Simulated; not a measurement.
Energy ranking of BaCdCl4 structures

Theory: DFT PBE, scalar-relativistic, plane waves, PAW. Settings: cutoff 420 eV, Γ-centred meshes spaced at most about 0.3 Å⁻¹ (2π included), Gaussian smearing. No spin polarisation.

Energies over the elements count from the elements' standard structures at the same level (Cl₂ as a molecule), with no fitted energy shifts.

All energies are static (0 K, no zero-point motion). Only the structures computed here compete, so a lower one can exist. No dispersion correction is applied, so the spacing and binding between layers, chains or molecules are poorly described (Immm), and this can change margins and order among such cells. Kohn–Sham gaps at this level usually fall short of measured ones.

Invented guesses were relaxed alike, and ends that match in structure were merged. ΔE counts from the first row. Coordination counts Cl atoms around Ba and Cd (those within 1.25 times the shortest such distance or 1.15 times the sum of covalent radii; a plus sign parts nearer from farther groups; the shortest distance is added where it is long for a bond).

```
#          reached from  type and space group  atoms  Å³/atom           coordination  ΔE (meV/atom)  gap on mesh (eV)
1           random cell       I-42m (No. 121)      6     32.2             Ba 8, Cd 4              0              3.71
2     NbVO4 type (Cmmm)         Cmmm (No. 65)      6     32.9             Ba 6, Cd 6             39              3.15
3    NdDyC4 type (C2/m)         C2/m (No. 12)      6     28.4             Ba 8, Cd 6             54              3.34
4   TiNbO4 type (I-4m2)       I-4m2 (No. 119)      6     37.1           Ba 6, Cd 2+4             58              2.79
5  CePrO4 type (P4/mmm)      P4/mmm (No. 123)      6     28.5  Ba 8, Cd 8 from 2.9 Å            117              1.85
6           random cell         Immm (No. 71)      6     36.9             Ba 8, Cd 4            131              2.84
```

The lowest: Space group I-42m (No. 121), tetragonal, a = 6.942 Å, c = 8.028 Å. Ba is surrounded by 8 Cl at 3.23–3.26 Å; Cd has 4 Cl at 2.49 Å; Cl has 1 Cd at 2.49 Å and 2 Ba at 3.23–3.26 Å. Its energy over the elements is −1.836 eV/atom. Whether it is stable depends on the other phases of the system, which aren't compared here. An observed structure of this formula, if there is one, may be missing.

```cif
data_structure
_symmetry_space_group_name_H-M 'I-42m'
_symmetry_Int_Tables_number 121
_cell_length_a 6.9423
_cell_length_b 6.9423
_cell_length_c 8.0277
_cell_angle_alpha 90.000
_cell_angle_beta 90.000
_cell_angle_gamma 90.000
_cell_volume 386.90
loop_
_atom_site_label
_atom_site_type_symbol
_atom_site_symmetry_multiplicity
_atom_site_Wyckoff_symbol
_atom_site_fract_x
_atom_site_fract_y
_atom_site_fract_z
_atom_site_occupancy
Ba1 Ba 2 b 0.00000 0.00000 0.50000 1
Cd1 Cd 2 a 0.00000 0.00000 0.00000 1
Cl1 Cl 8 i 0.70444 0.29556 0.68409 1
```

The second: Space group Cmmm (No. 65), orthorhombic, a = 9.439 Å, b = 9.574 Å, c = 4.363 Å. Around Ba lie 6 Cl at 3.03–3.09 Å; Cd has 6 Cl at 2.61–2.77 Å; Cl on a site of symmetry 2mm has 1 Cd at 2.61 Å and 2 Ba at 3.03 Å; Cl on a site of symmetry m2m has 2 Cd at 2.77 Å, 1 Ba at 3.09 Å and 1 Cl at 3.40 Å. Counting Cl atoms around Ba and Cd, the first has Ba 8, Cd 4 and the second has Ba 6, Cd 6. Cells relaxed within their symmetry can be saddle points.

```xyz
6
Lattice="4.7197 -4.7868 0.0000 4.7197 4.7868 0.0000 0.0000 0.0000 4.3634" Properties=species:S:1:pos:R:3 pbc="T T T"
Ba    0.0000    0.0000    0.0000
Cd    4.7197    0.0000    2.1817
Cl    2.1083    0.0000    2.1817
Cl    7.3311    0.0000    2.1817
Cl    4.7197    1.6989    0.0000
Cl    4.7197   -1.6989    0.0000
```

Some types were kept out of the candidates beforehand, so the set may lack a known form.
